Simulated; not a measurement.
**A strain series on Na₂Te (antifluorite): epitaxial in the xy plane**

Na₂Te (antifluorite), relaxed with r2SCAN, then strained (epitaxial in the xy plane; changes of length per length, axes as in the cell below) with the atoms relaxed again within the symmetry that is left. Space group Fm-3m (No. 225), cubic; a = 7.278 Å in the conventional setting, 32.13 Å³ an atom. Te is surrounded by 8 Na at 3.15 Å; Na is surrounded by 4 Te at 3.15 Å. The values are computed, spin-unpolarised, and not measurements.

```yaml
crystal:
  lattice:
    - [0.00000, 3.63908, 3.63908]
    - [3.63908, 0.00000, 3.63908]
    - [3.63908, 3.63908, 0.00000]
  atoms:
    - { symbol: Te, position: [0.00000, 0.00000, 0.00000] }
    - { symbol: Na, position: [0.25000, 0.25000, 0.25000] }
    - { symbol: Na, position: [0.75000, 0.75000, 0.75000] }
```

Gaps are the least over each mesh (PBE 6×6×6, r2SCAN 6×6×6 when unstrained) and the special points, which keep their unstrained names; stress is the change from the unstrained cell, compression positive.

```csv
strain (%),free normal strain (%),"gap, PBE (eV)","gap, r2SCAN (eV)","edges, r2SCAN","in-plane stress, r2SCAN (GPa)","energy rise, r2SCAN (meV/atom)"
-5.0,+3.91,2.149,2.744,Γ–K (0.24) → Γ,+2.18,21.0
-2.74,+2.10,2.135,2.724,Γ,+1.14,6.1
0.0,0.00,2.088,2.668,Γ,0.00,0.0
```

Task: Estimate the row for a strain of -3.45 %.

Result:
```csv
strain (%),free normal strain (%),"gap, PBE (eV)","gap, r2SCAN (eV)","edges, r2SCAN","in-plane stress, r2SCAN (GPa)","energy rise, r2SCAN (meV/atom)"
-3.45,+2.66,2.143,2.733,Γ–K (0.15) → Γ,+1.45,9.8
```

Spin-orbit coupling is left out, which matters wherever the heavy atoms make up the band edges.

Where an edge lies off the special points, it is a point of the mesh or the k point where a search put PBE's edge or least direct gap, reused for the other functionals, whose own edges may lie a little apart.

Wall times with 3 atoms in the input: PBE single point (4 runs), 0.95 to 24 s each; r2SCAN single point (4 runs), 2.3 to 31 s each. They ran on 2 to 4 threads of Arm Neoverse N1 or Arm Neoverse V2 (where recorded). Launch command of the longest: `dft run input.yaml --threads 4 --pin off --max-ram 3686MiB --backend cpu --events-out ev --progress --plain --runs-dir out`. Each time covers all that its run computed. Some hosts were shared with other jobs. The program was a development build.
